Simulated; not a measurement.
HC$_{4}$N$_{6}$: relaxation

Run with:

```bash
dft run input.yaml --threads 2 --pin off --max-ram 2560MiB --backend cpu --events-out ev --progress --plain --runs-dir out
```

input.yaml:

```yaml
crystal:
  lattice:
    - [4.493885, 0.0, 0.0]
    - [-1.533751, 4.967021, 0.0]
    - [-1.918171, -2.118763, 5.044395]
  atoms:
    - { symbol: H, position: [0.0, 0.0, 0.0] }
    - { symbol: C, position: [0.211, 0.131, 0.8091] }
    - { symbol: C, position: [0.789, 0.869, 0.1909] }
    - { symbol: "N", position: [0.3881, 0.0127, 0.7443] }
    - { symbol: "N", position: [0.6119, 0.9873, 0.2557] }
    - { symbol: C, position: [0.192, 0.324, 0.7372] }
    - { symbol: C, position: [0.808, 0.676, 0.2628] }
    - { symbol: "N", position: [0.3306, 0.4104, 0.617] }
    - { symbol: "N", position: [0.6694, 0.5896, 0.383] }
    - { symbol: "N", position: [0.028, 0.4587, 0.7829] }
    - { symbol: "N", position: [0.972, 0.5413, 0.2171] }
kpoints:
  mp_grid: { grid: [5, 4, 4], shift: [0.5, 0.0, 0.0] }
magnetization:
  spin_polarized: false
scf:
  occupations: { method: fermi_dirac, width: 0.019 }
  lower_state_search: "off"
hamiltonian:
  pseudopotentials: { kind: paw }
  xc: r2scan
basis:
  ecutwfc: 500
  fft_grid_basis: typed
relax:
  max_steps: 80
  cell: { p_target: 0.0 }
  f_tol: 0.03
output:
  forces: true
  stress: true
  eigenvalues: true
  bader: false
  populations: true
  elf: true
  write_potential: true
  volumetric_format: npy
  dos:
    e_range: [-12, 8]
    de: 0.05
    projected: { site_lists: { C: [C], H: [H], "N": ["N"] } }
  write_density: true
checkpoint:
  read: saved_state
```

Origin of the cell: a known structure type with other elements, at an estimated volume, so it need not be a known compound.

The saved state is a converged single point of the same cell.

Output (shortened):

```
Pseudopotentials: kind: paw
Pseudopotential: H, paw, valence charge 1, recommended cutoff 500 eV (meta_gga), H.paw
Pseudopotential: C, paw, valence charge 4, recommended cutoff 500 eV (meta_gga), C.paw
Pseudopotential: N, paw, valence charge 5, recommended cutoff 500 eV (meta_gga), N.paw
Functional definition: r2SCAN
  exchange = r2scan_x(k0 = k0, k1 = k1, a1 = a1)
  correlation = r2scan_c
Crystal: 11 atoms, lattice volume = 112.597 Å³
Basis set: ecut = 500 eV, 2871 PW (Γ), exchange–correlation on 144×160×180 points (64 copies of the dense FFT grid, shifted against one another)
Bands: 35, of which v1, the nominal top of the filled ones, is band 24 counted from 1 (23 counted from 0)
Symmetry: 2 space group operations
[… 11 lines left out …]
Initial density: read from a saved state, or passed on in memory by an earlier SCF of this step, an earlier step, the calling program or the single point that the run made first
Functional: x = r2scan, c = r2scan; τ floored in thin density (d = 2e-4 eV/Å³)
SCF iter   1: F=-3303.624661 eV  HF=-3303.538366 eV  Δρ=6.27e-3  dr2=3.26e-3  dr2_τ=4.01e-3
SCF iter   2: F=-3303.626748 eV  HF=-3303.617307 eV  Δρ=3.43e-3  dr2=2.43e-3  dr2_τ=1.81e-3
SCF iter   3: F=-3303.624749 eV  HF=-3303.626259 eV  Δρ=2.32e-3  dr2=4.85e-3  dr2_τ=8.18e-4
SCF iter   4: F=-3303.628484 eV  HF=-3303.628466 eV  Δρ=2.11e-4  dr2=3.56e-5  dr2_τ=9.13e-6
SCF iter   5: F=-3303.628493 eV  HF=-3303.628495 eV  Δρ=1.18e-4  dr2=1.39e-5  dr2_τ=2.83e-6
SCF iter   6: F=-3303.628500 eV  HF=-3303.628498 eV  Δρ=5.14e-5  dr2=2.84e-6  dr2_τ=2.93e-7
SCF iter   7: F=-3303.628500 eV  HF=-3303.628500 eV  Δρ=2.51e-5  dr2=8.67e-7  dr2_τ=4.83e-8
SCF iter   8: F=-3303.628501 eV  HF=-3303.628501 eV  Δρ=1.01e-5  dr2=1.14e-7  dr2_τ=6.51e-9
SCF iter   9: F=-3303.628501 eV  HF=-3303.628501 eV  Δρ=1.44e-6  dr2=4.00e-9  dr2_τ=2.02e-10
relax step   1: F+E_penalty+E_count = -3303.628501 eV  Δ(F+E_penalty+E_count) = +0.000e0 eV  max|allowed force component| = 1.978e1 eV/Å  Δτ_max = 0.0000 Å  P = +45.940 GPa  Ω = 112.597 Å³  ( […]
relax step   2: F+E_penalty+E_count = -3311.940900 eV  Δ(F+E_penalty+E_count) = -8.312e0 eV  max|allowed force component| = 5.505e0 eV/Å  Δτ_max = 0.1968 Å  P = +10.750 GPa  Ω = 117.386 Å³  e […]
relax step   3: F+E_penalty+E_count = -3314.580480 eV  Δ(F+E_penalty+E_count) = -2.640e0 eV  max|allowed force component| = 1.667e0 eV/Å  Δτ_max = 0.1940 Å  P = +1.457 GPa  Ω = 119.491 Å³  en […]
relax step   4: F+E_penalty+E_count = -3315.887110 eV  Δ(F+E_penalty+E_count) = -1.307e0 eV  max|allowed force component| = 2.652e0 eV/Å  Δτ_max = 0.1952 Å  P = -0.985 GPa  Ω = 118.060 Å³  en […]
relax step   5: F+E_penalty+E_count = -3316.384758 eV  Δ(F+E_penalty+E_count) = -4.976e-1 eV  max|allowed force component| = 3.476e0 eV/Å  Δτ_max = 0.1949 Å  P = +1.229 GPa  Ω = 120.317 Å³  e […]
relax step   6: F+E_penalty+E_count = -3317.014299 eV  Δ(F+E_penalty+E_count) = -6.295e-1 eV  max|allowed force component| = 1.176e0 eV/Å  Δτ_max = 0.0917 Å  P = -1.735 GPa  Ω = 130.302 Å³  e […]
relax step   7: F+E_penalty+E_count = -3317.138205 eV  Δ(F+E_penalty+E_count) = -1.239e-1 eV  max|allowed force component| = 8.551e-1 eV/Å  Δτ_max = 0.0530 Å  P = -1.141 GPa  Ω = 133.180 Å³ […]
[… 62 lines left out …]
relax step  70: F+E_penalty+E_count = -3322.800700 eV  Δ(F+E_penalty+E_count) = -9.389e-5 eV  max|allowed force component| = 1.379e-2 eV/Å  Δτ_max = 0.0057 Å  P = -0.013 GPa  Ω = 147.935 Å³ […]
relax step  71: F+E_penalty+E_count = -3323.133222 eV  Δ(F+E_penalty+E_count) = -3.325e-1 eV  max|allowed force component| = 2.978e-2 eV/Å  Δτ_max = 0.0000 Å  P = +2.413 GPa  Ω = 147.935 Å³  stress off target by 4.11e0 GPa […]
relax step  72: F+E_penalty+E_count = -3323.310516 eV  Δ(F+E_penalty+E_count) = -1.773e-1 eV  max|allowed force component| = 4.101e-1 eV/Å  Δτ_max = 0.0716 Å  P = +1.370 GPa  Ω = 157.792 Å³ […]
relax step  73: F+E_penalty+E_count = -3323.422560 eV  Δ(F+E_penalty+E_count) = -1.120e-1 eV  max|allowed force component| = 7.578e-1 eV/Å  Δτ_max = 0.0577 Å  P = +0.729 GPa  Ω = 166.628 Å³ […]
relax step  74: F+E_penalty+E_count = -3323.506624 eV  Δ(F+E_penalty+E_count) = -8.406e-2 eV  max|allowed force component| = 3.233e-1 eV/Å  Δτ_max = 0.1166 Å  P = +0.796 GPa  Ω = 175.286 Å³ […]
relax step  75: F+E_penalty+E_count = -3323.532940 eV  Δ(F+E_penalty+E_count) = -2.632e-2 eV  max|allowed force component| = 9.883e-1 eV/Å  Δτ_max = 0.0836 Å  P = +0.030 GPa  Ω = 183.591 Å³ […]
Error: SIGTERM received: cancelled by the caller after 10 completed SCF iterations
Step cancelled. What follows is not a result of the run: it is the report of the last solve that finished, which converged after 12 SCF iterations.
Free energy (F): -3323.532940 eV
Harris-Foulkes:  -3323.532941 eV  (|F-HF|=2.53e-7)
Internal energy: -3323.524032 eV  (E = F + TS)
E sigma→0 (E₀):  -3323.528486 eV
Entropy (-TS):   -0.008909 eV (-0.810 meV/atom)
Fermi energy:    -0.395188 eV
--- Per-component energies (eV) ---
[… 24 lines left out …]
  atom   8  N     -0.086801    -0.126669     0.045621
  atom   9  N      0.086801     0.126669    -0.045621
  atom  10  N     -0.009989     0.988270     0.455825
  atom  11  N      0.009989    -0.988270    -0.455825
  max |Σ_I F_I| component: 0.00e0 eV/Å
--- Stress (GPa, compression-positive) ---
        0.252372       0.056932      -0.203989
        0.056925      -0.563542      -0.260715
       -0.203993      -0.260721       0.063641
  P = ⅓ Tr σ = -0.0825 GPa (-0.825 kbar)
End of that report.
```

The run was cut off at its time limit.

Caveats: the given cell is far from equilibrium, with atoms too close or a volume far off; the k mesh is coarse if the cell is a metal.

Time: 4100 s of wall time on 2 CPU thread(s) of a shared host, from a saved density.
